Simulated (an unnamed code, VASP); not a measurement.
# One calculation of SrTe, two programs

```
Sr Te
1.0
    -0.02011    3.70472    3.70472
     3.70472   -0.02011    3.70472
     3.70472    3.70472   -0.02011
Sr Te
1 1
Direct
  0.99931 0.99931 0.99931
  0.25069 0.25069 0.25069
```

Change from the starting cell: shear_111 strain -0.8%.

Alike in both runs: task single point; functional PBE; k mesh 6 × 6 × 6; occupations fermi-dirac, width 0.02 eV; no spin polarisation.

|  | VASP | unnamed code |
| --- | --- | --- |
| version | VASP 6.6.1 | unnamed code |
| potentials or method | VASP PAW PBE potentials, release 64 (Sr_sv, Te) | plane waves, PAW |
| plane-wave cutoff (eV) | 520 | 420 |
| valence electrons in the cell | 16 | 26 |

```csv
,VASP,unnamed code,unnamed code less VASP
gap on the k mesh at the Fermi level (eV),2.77,2.77,-0.002
pressure (GPa),0.4,0.4,-0.06
rms of the force components (eV/Å),0.004,0.004,-0.0001
```

Atom by atom the forces differ by 0.000 eV/Å (rms over components). The two sets of potentials don't hold the same shells in valence.

Caveats: spin-orbit coupling is left out, which moves the levels of the heavy elements. A k mesh can miss the band edges.
